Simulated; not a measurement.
The calculation used an electronic-structure code, DFT PBE, scalar-relativistic, plane waves, PAW. All cells share a 420 eV cutoff and Γ-centred k meshes spaced at most about 0.3 Å⁻¹ (about 0.25 or finer for metals, 2π included). No spin polarisation.

Temperature and zero-point effects are left out.

Two relaxed structures of Ga5Sb2As3:

A.

```
Ga Sb As
1.0
    -2.09955    2.09955   14.82756
     2.09955   -2.09955   14.82756
     2.09955    2.09955  -14.82756
Ga Sb As
5 2 3
Direct
  0.00000 0.00000 0.00000
  0.60850 0.60850 0.00000
  0.20292 0.20292 0.00000
  0.79708 0.79708 0.00000
  0.39150 0.39150 0.00000
  0.44584 0.94584 0.50000
  0.05416 0.55416 0.50000
  0.65570 0.15570 0.50000
  0.25000 0.75000 0.50000
  0.84430 0.34430 0.50000
```

B.

```
Ga Sb As
1.0
    -2.09890    2.09890   14.84419
     2.09890   -2.09890   14.84419
     2.09890    2.09890  -14.84419
Ga Sb As
5 2 3
Cartesian
  0.0000 0.0000 20.8619
  0.0000 0.0000 8.8264
  0.0000 0.0000 26.8882
  0.0000 0.0000 14.8442
  0.0000 0.0000 2.8002
  2.0989 0.0000 10.4348
  2.0989 0.0000 4.4094
  0.0000 2.0989 13.4452
  0.0000 2.0989 1.3990
  0.0000 2.0989 7.4221
```

**Question.** Which placement of the atoms is lower in energy, and by how much?

**Answer.** They are level within the accuracy (3 meV/atom apart, with A the lower in these runs). The two share one framework of sites and differ in which element sits where. A has Sb and As ordered on zinc blende sites, space group I-4m2 (No. 119), 26.1 Å³/atom and no gap on its mesh; B has Sb and As ordered on zinc blende sites, space group I-4m2 (No. 119), 26.2 Å³/atom and no gap. Counting As or Sb atoms around Ga (for each partner element, those within 1.25 times its shortest distance or 1.15 times the sum of covalent radii, where it is the nearest in units of that sum or under 1.3), A and B both have Ga 4. In A, around Ga on a site of symmetry -4m2 lie 4 Sb at 2.64 Å; around Sb lie 4 Ga at 2.64–2.65 Å; around As on a site of symmetry 2mm lie 4 Ga at 2.52 Å; 3 more sites not described. In B, around Ga on a site of symmetry 2mm lie 2 As at 2.53 Å and 2 Sb at 2.64 Å; Sb is surrounded by 4 Ga at 2.64 Å; As on a site of symmetry 2mm has 4 Ga at 2.52 Å; 3 more sites not described. Both come from invented guesses. Shaken at random and relaxed again, A came back.

For metals, differences of a few meV/atom aren't resolved. These runs have no spin–orbit coupling, which can matter for Sb. The zero gap of I-4m2 at 26.1 Å³/atom, I-4m2 at 26.2 Å³/atom may come from the functional, which often closes small gaps. Cells without such a test can be saddle points.
